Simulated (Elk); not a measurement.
# Hf (fcc type) with the speed of light scaled

```
Hf
1.0
     0.00000    2.18383    2.18383
     2.18383    0.00000    2.18383
     2.18383    2.18383    0.00000
Hf
1
Direct
  0.00000 0.00000 0.00000
```

The cell is a prototype at a set volume, not relaxed; it needn't be the stable phase.

All numbers are LDA results (scalar-relativistic) from Elk 11.2.3 (with local patches), with a Γ-centred 17×17×17 k mesh, Fermi–Dirac smearing of 0.082 eV, R·Kmax = 7.5, lmax = 8, sphere radii Hf 2.60 bohr, no spin polarisation. Methods: all-electron APW+lo with Dirac cores.

Spin–orbit coupling is left out of the bands (the Dirac cores keep it), which matters for the heavy atoms. Elk's basis wasn't converged run by run.

The speed of light is multiplied by the factor in the first column at a fixed cell: 100 is the non-relativistic limit, and factors under 1 make relativity stronger than in nature. Core levels are depths below the Fermi level (valence top where gapped). The bcc partner has the same volume and radius and a 16×16×16 mesh; energies are extrapolated to zero smearing.

| c/c0 | Hf 4s (eV) | Hf 4p splitting (eV) | E(fcc) − E(bcc) (meV/atom) | sphere electrons − Z, Hf |
| --- | --- | --- | --- | --- |
| 0.75 | 593.9 | 128.05 | ? | -1.963 |
| 0.85 | 544.8 | 89.37 | -116.9 | ? |
| 1 | 504.9 | 58.61 | -83.3 | -1.941 |
| 100 | 425.6 | 0.00 | 13.5 | ? |

Task: Give the missing entry: row "0.85", column "sphere electrons − Z, Hf".

Result: -1.956.

Task: What belongs in the row "0.75", column "E(fcc) − E(bcc) (meV/atom)"?

Result: -151.5.

Task: Fill in "sphere electrons − Z, Hf" for the row "100".

Result: -1.885.

Task: One more run gave Hf 4s (eV) = 433.0, Hf 4p splitting (eV) = 5.35, E(fcc) − E(bcc) (meV/atom) = 1.0, sphere electrons − Z, Hf = -1.892. By which factor was the speed of light scaled?

Result: 3. The s level of the table deepens steadily as c falls, which places it among the rows.

Task: How does the Hf 4p splitting scale with c?

Result: From c/c0 = 0.75 to 1 it falls from 128.05 to 58.61 eV, a power of c^-2.72. First-order theory gives c^−2; the excess comes from higher orders in (Z/c)², which pull the p1/2 state in.

Time and hardware: 10 timed runs behind this took 28 to 50 s of wall time each (median 38 s), on one thread of Arm Neoverse V1. Launch command: `OMP_NUM_THREADS=1 elk`. The hosts were shared, so the times are rough.
